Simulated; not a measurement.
Ligand exchange: C4H8 + Sc(CH3)F2 → C3H5F + Sc(CH3)2F

Species: C4H8 (1-butene) `C=CCC`, singlet; Sc(CH3)F2, singlet; C3H5F (allyl fluoride) `C=CCF`, singlet; Sc(CH3)2F, singlet. The partners trade CH3 for F: C–CH3 and Sc–F bonds give way to C–F and Sc–CH3.

Shapes, held fixed at every level: PBE0-D4/def2-TZVP. Flexible molecules stand in one conformer, not always the lowest. Programs: an electronic-structure code. Electronic energies: no zero-point or thermal term.

| level | kind | ΔE (kJ/mol) | less CCSD(T)/def2-TZVPP | core time (sum over the molecules) |
| --- | --- | --- | --- | --- |
| PBE-D4/def2-TZVPP | GGA | +289.7 | -4.0 | 22 s |
| r2SCAN-D4/def2-TZVPP | meta-GGA | +293.4 | -0.3 | 40 s |
| B3LYP-D4/def2-TZVPP | global hybrid | +290.7 | -3.0 | 36 s |
| wB97M-V/def2-TZVPP | range-separated hybrid | +289.4 | -4.3 | 97 s |
| B2PLYP/def2-TZVPP | double hybrid | +296.1 | +2.4 | 44 s |
| MP2/def2-TZVPP | perturbation theory | +305.2 | +11.5 | – |
| CCSD(T)/def2-TZVPP | coupled cluster or CI | +293.7 | 0.0 | 16 min |

The highest level, CCSD(T)/def2-TZVPP, gives ΔE = +293.7 kJ/mol; the levels span +289.4 to +305.2. The column of differences is taken from that level and isn't an error. No measured value is set beside it here. Outer-core shells of Sc are correlated in most correlated rows, in sets that cover them unevenly. Core time is wall time times threads, on shared x86 and Arm servers, and rough.

Trading methyl for fluoride at scandium is steeply uphill, at +293.7 kJ/mol with coupled cluster, and every level agrees on the sign and rough size. The C–F bond formed is stronger than the C–C bond given up, but this gain is far outweighed by replacing Sc–F with Sc–CH3. Scandium(III) is a hard, electropositive d0 centre: fluoride binds it through strong electrostatic attraction, helped by some π donation into the empty 3d orbitals, whereas methyl is a softer σ donor with no lone pair left to donate. Read backwards, the reaction shows the strong fluorophilicity that drives C–F cleavage by early transition metals and rare earths.

The density functionals deviate from coupled cluster by only -4.3 to +2.4 kJ/mol, as might be expected for closed-shell species with the number of bonds conserved. MP2 stands apart at +11.5 kJ/mol, probably because second order treats correlation in the Sc–F and Sc–C bonds unevenly. The strong driving force for the reverse reaction says nothing about its barrier.

Timing: 26 timed runs behind this (inputs of 7 to 12 atoms) took 1.5 s to 1.8 min of wall time each (median 3.6 s), on 1 to 4 threads of AMD EPYC 9R45 (Zen 5) or Arm Neoverse V2 (where recorded). Of these: PBE-D4/def2-TZVPP single point (4 runs, 7 to 12 atoms), 1.5 to 2.1 s each on 2 to 4 threads; r2SCAN-D4/def2-TZVPP single point (4 runs, 7 to 12 atoms), 2.6 to 3.7 s each on 2 to 4 threads; wB97M-V/def2-TZVPP single point (4 runs, 7 to 12 atoms), 5.5 to 9.5 s each on 2 to 4 threads; PBE0-D4/def2-TZVP vibrational analysis (12 atoms), 1.8 min on 2 threads. The times give a sense of scale, and aren't a controlled comparison. Some hosts were shared, so the times are rough. The program was a development build.
